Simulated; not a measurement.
**LaF3 (P6_3/mmc): a single-point run**

Aim: a sound single-point run of LaF3 (P6_3/mmc). The structure is shown as the input types it.

Method: DFT PBE, scalar-relativistic, plane waves, PAW.

1 further run of the same task is left out (set aside as unsound or not needed).

### Step 1. The system as given

It takes space group P6_3/mmc (No. 194, hexagonal). The conventional cell has a = 4.198 Å, b = 4.198 Å, c = 7.385 Å, α = 90.00°, β = 90.00°, γ = 120.00°. Around La (site symmetry -6m2) lie 11 F at 2.42 to 2.73 Å. F (site symmetry -6m2) is surrounded by 3 La at 2.42 Å. F (site symmetry 3m) is surrounded by 4 La at 2.43 to 2.73 Å.

Structure file:

```cif
data_structure
_symmetry_space_group_name_H-M 'P 1'
_symmetry_Int_Tables_number 1
_cell_length_a 4.1980
_cell_length_b 4.1980
_cell_length_c 7.3845
_cell_angle_alpha 90.000
_cell_angle_beta 90.000
_cell_angle_gamma 120.000
_cell_volume 112.70
loop_
_atom_site_label
_atom_site_type_symbol
_atom_site_fract_x
_atom_site_fract_y
_atom_site_fract_z
_atom_site_occupancy
La1 La 0.33333 0.66667 0.25000 1
La2 La 0.66667 0.33333 0.75000 1
F1 F 0.00000 0.00000 0.25000 1
F2 F 0.00000 0.00000 0.75000 1
F3 F 0.33333 0.66667 0.57846 1
F4 F 0.66667 0.33333 0.07846 1
F5 F 0.66667 0.33333 0.42154 1
F6 F 0.33333 0.66667 0.92154 1
```

### Step 2. Input and run

input.yaml

```yaml
crystal:
  lattice:
    - [4.197971658915, -2.886741635069e-11, 0.0]
    - [-2.098985829432, 3.635550101002, 0.0]
    - [0.0, 0.0, 7.3845376584]
  atoms:
    - { symbol: La, position: [0.3333333333333, 0.6666666666667, 0.25] }
    - { symbol: La, position: [0.6666666666667, 0.3333333333333, 0.75] }
    - { symbol: F, position: [0.0, 0.0, 0.25] }
    - { symbol: F, position: [0.0, 0.0, 0.75] }
    - { symbol: F, position: [0.3333333333333, 0.6666666666667, 0.5784624066] }
    - { symbol: F, position: [0.6666666666667, 0.3333333333333, 0.0784624066] }
    - { symbol: F, position: [0.6666666666667, 0.3333333333333, 0.4215375934] }
    - { symbol: F, position: [0.3333333333333, 0.6666666666667, 0.9215375934] }
basis:
  ecutwfc: 420
  ecutrho_ratio: 4
kpoints:
  mp_grid: { grid: [8, 8, 4] }
hamiltonian:
  xc: pbe
scf:
  occupations: { method: gaussian, width: 0.05 }
  convergence: { dr2_threshold: 1.0e-16 }
  max_iter: 60
output:
  forces: true
  stress: true
```

Launch:

```console
dft run input.yaml --threads 4 --pin off --max-ram 8192MiB --backend cpu --events-out ev --progress --plain --runs-dir out
```

**Question.** How will this run end, and is anything wrong with its input?

The run converged and reported no error. That alone doesn't make the input a sound one.

The suspect setting: scf.convergence.dr2_threshold is 1.0e-16. The risk: threshold needlessly tight. Once met, so tight a threshold does no harm; it costs cycles.

To check: delete scf.convergence.dr2_threshold (the default then holds).

Run times: of two timed runs behind this (inputs of 8 atoms), the shorter took 1.1 s of wall time and the longer 9.8 s, on 4 threads of AMD EPYC 9B45 (Zen 5). Among them: PBE single point, 9.8 s. The hosts were shared with other jobs. The program was a development build.
